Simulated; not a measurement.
Ionic part of the dielectric constant of BAs, mode by mode

The calculation used DFT PBE, scalar-relativistic, plane waves, PAW. Settings: 420 eV plane-wave cutoff, Γ-centred 12×12×12 mesh, fixed occupations. No spin polarisation. Phonons by linear response, acoustic sum rule imposed.

Space group R3m (No. 160), trigonal, a = 3.389 Å, c = 25.127 Å. B on its first site is surrounded by 4 As at 2.08–2.10 Å; B on its second site has 4 As at 2.08 Å; around B on its third site lie 4 As at 2.08–2.10 Å; around As on its first site lie 4 B at 2.08–2.10 Å; around As on its second site lie 4 B at 2.08–2.10 Å; As on its third site is surrounded by 4 B at 2.08 Å.

The cell was found from a structure generator's guess, not taken from experiment.

The primitive cell has V = 83.31 Å³ and ε∞,yy = 9.632. Each polar mode adds Δε = (4.92064×10⁷/V)·S/ν² along y, with S its oscillator strength in e²/amu, ν in cm⁻¹ and V in Å³.

Task: From these modes, find each Δε and ε0,yy.
```
ν (cm⁻¹)  S_yy (e²/amu)
  650.45        0.00019
  676.57        0.06622
```

Result:
| ν (cm⁻¹) | Δε |
| --- | --- |
| 650.45 | 0.00 |
| 676.57 | 0.09 |

The sum is 0.09, so ε0,yy = 9.72; the run's tensor has 9.72.

The modes are given without the long-range field that lifts LO modes in polar crystals.

Time and hardware: the PBE phonon run behind this took 26 min of wall time on 4 threads of Arm Neoverse V1, with a peak memory of 5.5 GiB. Launch command: `dft run input.yaml --threads 4 --pin off --max-ram 8192MiB --backend cpu --events-out ev --progress --plain --runs-dir out`. The host was shared, so the time is rough. The program was a development build.
